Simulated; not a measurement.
# GaSb: a single-point run

Wanted: a converged single-point run for GaSb, and a check of what comes out. The structure is shown as the input types it.

Computed with an electronic-structure code (density functional or hybrid calculation with the settings of its input, plane waves (as first typed), unless a step's input says otherwise).

5 further runs of the same task are left out: 1 for a known fault of the program, 4 that didn't finish.

**1. The system as given**

Symmetry: F-43m, No. 216, cubic system. Conventional cell: a = 6.132 Å, b = 6.132 Å, c = 6.132 Å, α = 90.00°, β = 90.00°, γ = 90.00°. Ga (site symmetry -43m) is surrounded by 4 Sb at 2.66 Å. Around Sb (site symmetry -43m) lie 4 Ga at 2.66 Å.

As a file:

```xyz
2
Lattice="0.0000 3.0659 3.0659 3.0659 0.0000 3.0659 3.0659 3.0659 0.0000" Properties=species:S:1:pos:R:3 pbc="T T T"
Ga    0.0000    0.0000    0.0000
Sb    1.5329    1.5329    1.5329
```

**2. The run**

input.yaml

```yaml
crystal:
  lattice:
    - [0.0, 3.0658787986, 3.0658787986]
    - [3.0658787986, 0.0, 3.0658787986]
    - [3.0658787986, 3.0658787986, 0.0]
  atoms:
    - { symbol: Ga, position: [0.0, 0.0, 0.0] }
    - { symbol: Sb, position: [0.25, 0.25, 0.25] }
kpoints:
  mp_grid: { grid: [6, 6, 6] }
hamiltonian:
  xc: r2scan
scf:
  occupations: { method: gaussian, width: 1.5 }
  n_extra_bands: 4
output:
  forces: true
  stress: true
  eigenvalues: true
```

Started as:

```bash
$ dft run input.yaml --threads 4 --pin off --max-ram 3686MiB --backend cpu --events-out ev --progress --plain --runs-dir out
```

What happens when this is run?

This run ends as converged. That alone doesn't make the input a sound one.

In the input, scf.occupations.method is gaussian; scf.occupations.width is 1.5. Occupations are smeared over electronvolts, wider than many features of the bands.

Run again and compare: set scf.occupations.method to fermi_dirac and scf.occupations.width to 0.02.

Cost: of two timed runs behind this (inputs of 2 atoms), the shorter took 11 s of wall time and the longer 14 s, on 4 threads (processor not recorded). Of these: r2SCAN single point, 11 s. The program was a development build.
